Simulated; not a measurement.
FeP: elastic constants from stress and strain

```
CELL_PARAMETERS angstrom
0.00000 2.34567 2.34567
2.34567 0.00000 2.34567
2.34567 2.34567 0.00000
ATOMIC_POSITIONS crystal
Fe 0.00000 0.00000 0.00000
P 0.50000 0.50000 0.50000
```

Atoms are numbered in the order listed.

Conventional cell: a = 4.691 Å, b = 4.691 Å, c = 4.691 Å, α = 90.00°, β = 90.00°, γ = 90.00°. Around Fe (atom 1) lie 6 P at 2.35 Å. P (atom 2) is surrounded by 6 Fe at 2.35 Å.

The cell was built from the rocksalt type and relaxed in the same program, and has space group Fm-3m; it needn't be a known or the stable phase.

Other magnetic orders may lie lower; this is the state that the run reached.

Method: DFT, PBE, all-electron LAPW, scalar-relativistic.

Numerical set-up: a Γ-centred 13×13×13 k mesh, Fermi–Dirac smearing of 0.05 eV, basis error target 1 meV/atom, spin-polarised from start moments Fe1 3 μB.

The unstrained cell is at 0.06 GPa. Large strains and very small stresses are left out. Each strain is applied once, with fractional coordinates held (clamped ions), and σ below is the change of stress, positive in tension. One finite strain gives stress–strain coefficients at this pressure with an error of the order of the strain times third-order constants, a few per cent for each per cent of strain. In a metal the k mesh adds noise of tens of per cent to soft shears.

(1) Estimate the stiffness probed by this change, and the stress that it gives: xy engineering shear strain of -1 %.

Answers

(1) σxy = 0.20 GPa and γxy = 2εxy = -0.0100, so C44 (clamped ions) = σxy/γxy = -20 GPa. It is negative: the cell is unstable to this strain.

Timing: of two timed runs behind this (inputs of 2 atoms), the shorter took 46 s of wall time and the longer 2 min, on one thread (processor not recorded). The program was a development build.
